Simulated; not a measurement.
YTe in the rocksalt structure

**The experiment.** The Crystallography Open Database holds a cell as deposited of cubic YTe (space group Fm-3m), temperature not stated (1963): a = 6.114 Å, 28.57 Å³/atom.

Level of theory: DFT, PBE, scalar-relativistic, no spin polarisation; plane waves to 420 eV with PAW datasets, Γ-centred 10×10×10 mesh, 0.05 eV Gaussian smearing. The datasets are the program's generated set soft_2.

```
CELL_PARAMETERS angstrom
0.00000 3.08385 3.08385
3.08385 0.00000 3.08385
3.08385 3.08385 0.00000
ATOMIC_POSITIONS crystal
Y 0.50000 0.50000 0.50000
Te 0.00000 0.00000 0.00000
```

The start was a prototype's sites filled with these elements; the Crystallography Open Database holds the compound in this structure.

The geometry was relaxed with PBE and stays fixed; the gap of the first row includes a band path, the others are on their meshes. A negative pressure means that the level wants a smaller cell.

```
                       level            k-mesh  gap (eV)  P (GPa)  rough cost (core-min)
                         PBE          10×10×10     metal      0.0                      –
                      r²SCAN  10×10×10, 500 eV     metal     -0.1                   0.12
PBE with spin–orbit coupling          10×10×10     metal      0.0                   0.29
                         LDA          10×10×10     metal     -4.4                   0.04
```

Task: And under PBEsol (10×10×10): gap, pressure?

Result: Gap zero (metallic), pressure -2.7 GPa; cost roughly 2.5 core-seconds.

Task: Give the gap and the pressure for HSE06 (6×6×6).

Result: Gap zero (metallic), pressure -1.0 GPa; cost of the order of 50 core-seconds.

**Reading the ladder.**

To first order a pressure P at this geometry moves the equilibrium volume by ΔV/V ≈ P/B0, with B0 = 62 GPa from PBE's equation of state: PBEsol −2.73/62.0 = −4.4 %, about 28.0 Å³/atom; LDA −4.38/62.0 = −7.1 %, about 27.3 Å³/atom; HSE06 −1.01/62.0 = −1.6 %, about 28.9 Å³/atom (from 29.33). These are estimates, not relaxations, and those over 6 % overshoot where the cell shrinks, since it stiffens.

The database's cell has 28.57 Å³/atom; among these estimates HSE06 comes closest.

The pressures rise from LDA over PBEsol to PBE. The gradient terms favour an uneven density and so weaken the binding; PBEsol's are smaller than PBE's, and LDA has none.

**Against experiment.** PBE gives 6.168 Å and 29.33 Å³/atom, +2.7 % in volume (+0.9 % in length) from the database's cell. PBE usually overestimates volumes by a few per cent.

The cell is a metal with an odd number of electrons, and spin polarisation wasn't tried.

The hybrid's mesh is coarser. The hybrid's pressure is less tightly converged. Pressures are a third of the stress tensor's trace; costs are rough, on shared cores (Arm Neoverse V2).

YTe is metallic at every level, as electron counting suggests: yttrium has three valence electrons, tellurium takes up two to fill its 5p shell, and the third enters a conduction band of mainly Y 4d character. With an odd count per primitive cell and paired spins, that band can't be completely filled, so the agreement between functionals follows from the electron count and isn't an independent test of metallicity.

The levels differ in the cell size they favour. r²SCAN stays almost at PBE's volume, while HSE06 prefers a moderately smaller cell, probably because exact exchange alters the balance between Y–Te bonding and closed-shell repulsion. Spin–orbit coupling leaves the pressure at 0.0 GPa although tellurium is heavy: it mainly splits the filled 5p states about their mean energy, which hardly changes the bonding.

HSE06's closeness to the deposited cell is weak evidence for ranking the functionals, since rocksalt chalcogenides of the group 3 metals can have metal vacancies, which would change the measured lattice parameter.
